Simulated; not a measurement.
The structure comes from a relaxation in the same program, started in the zincblende type, and has space group F-43m. Whether it is a known phase or the ground state wasn't checked.

A run of the program printed the following.

```
Cs: projections on atomic orbitals take those of the free atom 1s2 2s2 2p6 3s2 3p6 3d10 4s2 4p6 4d10 5s2 5p6 6s1, of charge +0.00 (hamiltonian.pseudopotentials.projection_atoms)
H: projections on atomic orbitals take those of the free atom 1s1, of charge +0.00 (hamiltonian.pseudopotentials.projection_atoms)
LAPW: plane waves up to 5.552 Å⁻¹, error target 5.0e-4 eV per atom; small_component_spin mean_spin; H in spheres of 1.190 Å, 1 of its electrons in bands, Dirac shells []; Cs in spheres of 1.841 Å, 27 of its electrons in bands, Dirac shells []
Engine: dft
Pseudopotentials: kind: all_electron
Pseudopotential: Cs, LAPW, valence charge 27, Koelling and Harmon's equation, gaussian nucleus
Pseudopotential: H, LAPW, valence charge 1, Koelling and Harmon's equation, gaussian nucleus
Functional definition: PBE
  parameter kappa = 0.804
  parameter beta = 0.06672455060314922
  exchange = pbe_x(kappa = kappa, mu = beta*pi^2/3)
  correlation = pbe_c(beta = beta)
Crystal: 2 atoms, lattice volume = 85.734 Å³
Basis set: ecut = 117.43863411415445 eV, 259 PW (Γ), exchange–correlation at level 2
Bands: 18, of which v1, the nominal top of the filled ones, is band 14 counted from 1 (13 counted from 0)
Symmetry: 24 space group operations
Space group: F-43m (ITA 216), of the structure as read, at distance tolerance 4.4e-5 Å
k-points: 56 of 1331 (time reversal used)
Non-local potential: Cs, projectors of the file, none
Non-local potential: H, projectors of the file, none
Initial density: superposition of atomic densities (chi_scale 0.1, normalization cell, long waves kept (reshape's long-wave potential 0.00 eV rms))
Initial wavefunctions: plane waves of lowest kinetic energy (no species holds an atomic orbital)
Functional: x = pbe(κ = 0.804, μ = 0.2195149727645171), c = pbe(β = 0.06672455060314922)
iter 1 solved again at ethr=5.79e-3 eV; its pass at ethr=1.00e-1 eV (dr2=1.62e0 eV) is discarded
SCF iter   1: F=—  HF=-211902.634868 eV  |F-HF|=—  |Δ(HF+E_count)|=         —  Δρ=2.65e-2  dr2=1.62e0  ethr=5.79e-3  ⟨swp⟩=2.0  Hψ=6163  notcnv=0
preconditioner: auto → none  [insulator: Δε(μ)=4.746 eV  Ē_g=11.112 eV  σ=0.050 eV  W_gap=1.00  n_scr=14 (ndim 8)  ℏωp=11.3 eV  f_vac=0.200  D(μ)=0.00/eV (n_scr^D=0)  ε∞_Penn≈2.0]
iter 2 solved again at ethr=2.81e-4 eV; its pass at ethr=5.79e-3 eV (dr2=7.85e-2 eV) is discarded
SCF iter   2: F=—  HF=-211901.607640 eV  |F-HF|=—  |Δ(HF+E_count)|=    1.03e0  Δρ=5.30e-3  dr2=7.85e-2  ethr=2.81e-4  ⟨swp⟩=2.0  Hψ=5368  notcnv=0
SCF iter   3: F=—  HF=-211901.625793 eV  |F-HF|=—  |Δ(HF+E_count)|=         —  Δρ=1.55e-3  dr2=5.86e-3  ethr=2.80e-4  ⟨swp⟩=3.0  Hψ=3563  notcnv=0
the basis was enlarged: its passes take 2.3 MiB over the memory plan, 1 of 1 planned eigensolver slots
SCF iter   4: F=—  HF=-211901.636340 eV  |F-HF|=—  |Δ(HF+E_count)|=   1.05e-2  Δρ=2.97e-4  dr2=2.42e-4  ethr=2.09e-5  ⟨swp⟩=3.0  Hψ=3675  notcnv=0
SCF iter   5: F=—  HF=-211901.636426 eV  |F-HF|=—  |Δ(HF+E_count)|=   8.66e-5  Δρ=5.48e-5  dr2=7.23e-6  ethr=8.63e-7  ⟨swp⟩=3.0  Hψ=3405  notcnv=0
SCF iter   6: F=—  HF=-211901.636435 eV  |F-HF|=—  |Δ(HF+E_count)|=   9.03e-6  Δρ=1.12e-5  dr2=2.34e-7  ethr=2.58e-8  ⟨swp⟩=3.0  Hψ=3371  notcnv=0
SCF iter   7: F=-211901.636436 eV  HF=-211901.636436 eV  |F-HF|=9.60e-10  |Δ(HF+E_count)|=   5.23e-7  Δρ=2.18e-6  dr2=1.19e-8  ethr=8.36e-10  ⟨swp⟩=3.1  Hψ=3389  notcnv=0
SCF 1 converged in 7 iterations: F = -211901.636436 eV  dr2 = 1.19e-8
NSCF: frozen V_eff on 99 k-points
SCF converged after 7 iterations
Free energy (F): -211901.636436 eV
Harris-Foulkes:  -211901.636436 eV  (|F-HF|=9.60e-10)
Internal energy: -211901.636436 eV  (E = F + TS)
E sigma→0 (E₀):  -211901.636436 eV
Fermi energy:    4.354798 eV
--- Per-component energies (eV) ---
  E_band       = -2055.074170
  E_kinetic    = 225266.237009
  E_xc         = -5250.606538
  E_electrostatic = -431917.266907  (all electrons and nuclei)
  E_smearing   = -0.000000  (= −TS)
  E_closure    = 0.000000  (closes the sum)
  E_atoms      = -211897.201412  (free atoms, spherical and without spin; not in F)
  Σ components = -211901.636436   (vs F -211901.636436, Δ=0.00e0)
  Basis errors (estimates in eV, not in F): energy 2.7e-4 per atom: plane waves 2.4e-4 (1.4e-4 summed), levels above the bands 9.3e-43, relativity 4.9e-9, radial functions 2.3e-5, core shells 5.2e-11; eigenvalues (radial functions only) 9.9e-6; not estimated: angular momenta, meshes, grids; target (lapw.basis_error) 5.0e-4; muffin-tin radii H 1.190 Å, Cs 1.841 Å
--- Forces (eV/Å), atoms counted from 1 ---
  atom   1  Cs     0.00000000    -0.00000000     0.00000000
  atom   2  H     -0.00000000    -0.00000000    -0.00000000
  max |Σ_I F_I| component: 1.16e-17 eV/Å
--- Stress (GPa, compression-positive) ---
        0.001792       0.000000      -0.000000
        0.000000       0.001792       0.000000
       -0.000000       0.000000       0.001792
  P = ⅓ Tr σ = 0.0018 GPa (0.018 kbar)
--- Band table (eV; the first three rows and the last of 56) ---
  k-point 0: bands = ["-211.6310", "-152.1684", "-152.1684", "-152.1684", "-65.6942", "-65.6942", "-65.6917", "-65.6917", "-65.6917", "-18.2642", "-4.9422", "-4.9422", "-4.9422", "1.8029", "7.0104", "7.9326", "7.9326", "7.9326"]
  k-point 1: bands = ["-211.6310", "-152.1684", "-152.1684", "-152.1684", "-65.6942", "-65.6942", "-65.6917", "-65.6917", "-65.6917", "-18.2622", "-4.9760", "-4.9460", "-4.9460", "1.8785", "6.7066", "7.9881", "7.9881", "8.3521"]
  k-point 2: bands = ["-211.6310", "-152.1684", "-152.1684", "-152.1684", "-65.6942", "-65.6942", "-65.6917", "-65.6917", "-65.6917", "-18.2568", "-5.0638", "-4.9561", "-4.9561", "2.0724", "6.3456", "8.0922", "8.0922", "8.9766"]
  k-point 55: bands = ["-211.6310", "-152.1684", "-152.1684", "-152.1684", "-65.6942", "-65.6942", "-65.6917", "-65.6917", "-65.6917", "-18.2309", "-5.2294", "-5.1706", "-5.0666", "2.8499", "6.4022", "7.0613", "8.1094", "10.2684"]
--- Löwdin populations: 2 sites ---
  site symbol       q [e]
     0     Cs     54.2962
     1      H      1.6357
  spilling = 0.001216 (of n_electrons = 56.000000)
```

The cell and starting positions:

```
CELL_PARAMETERS angstrom
0.00000 3.49978 3.49978
3.49978 0.00000 3.49978
3.49978 3.49978 0.00000
ATOMIC_POSITIONS crystal
Cs 0.00000 0.00000 0.00000
H 0.25000 0.25000 0.25000
```

Parts of the input that the log doesn't repeat:

```yaml
  band_path:
    path:
      - [0.0, 0.0, 0.0]
      - [-0.5, -0.5, 0.0]
      - [-0.375, -0.375, 0.25]
      - [-0.375, 0.0, 0.375]
      - [0.0, 0.0, 0.0]
      - [0.0, 0.0, 0.5]
      - [-0.5, -0.25, 0.25]
      - [-0.5, -0.5, 0.0]
    npoints: 14
output:
  forces: true
  stress: true
  eigenvalues: true
  populations: true
  dos: { projected: true, de: 0.2, e_range: [-14, 8] }
```

(1) Write the input that produced this log.

Answers

(1) 
```yaml
crystal:
  lattice:
    - [0.0, 3.4997807797, 3.4997807797]
    - [3.4997807797, 0.0, 3.4997807797]
    - [3.4997807797, 3.4997807797, 0.0]
  atoms:
    - { symbol: Cs, position: [0.0, 0.0, 0.0] }
    - { symbol: H, position: [0.25, 0.25, 0.25] }
kpoints:
  mp_grid: { grid: [11, 11, 11] }
  band_path:
    path:
      - [0.0, 0.0, 0.0]
      - [-0.5, -0.5, 0.0]
      - [-0.375, -0.375, 0.25]
      - [-0.375, 0.0, 0.375]
      - [0.0, 0.0, 0.0]
      - [0.0, 0.0, 0.5]
      - [-0.5, -0.25, 0.25]
      - [-0.5, -0.5, 0.0]
    npoints: 14
scf:
  occupations: { method: fermi_dirac, width: 0.05 }
hamiltonian:
  xc: pbe
  pseudopotentials: { kind: all_electron, lapw: { basis_error: 0.0005 } }
output:
  forces: true
  stress: true
  eigenvalues: true
  populations: true
  dos: { projected: true, de: 0.2, e_range: [-14, 8] }
```
This is the input that was run; digits and keys that the log doesn't show could differ in an equivalent one.

Timing: the run behind this (2 atoms in its input) needed 19 s of wall time on one thread of Intel Xeon Platinum 8259CL (Skylake/Cascade Lake), with a peak memory of 0.36 GiB. The command was `dft run input.yaml --threads 1 --pin off --max-ram 2048MiB --backend cpu --events-out ev --progress --plain --runs-dir out`. The host was shared, and the program was a development build.
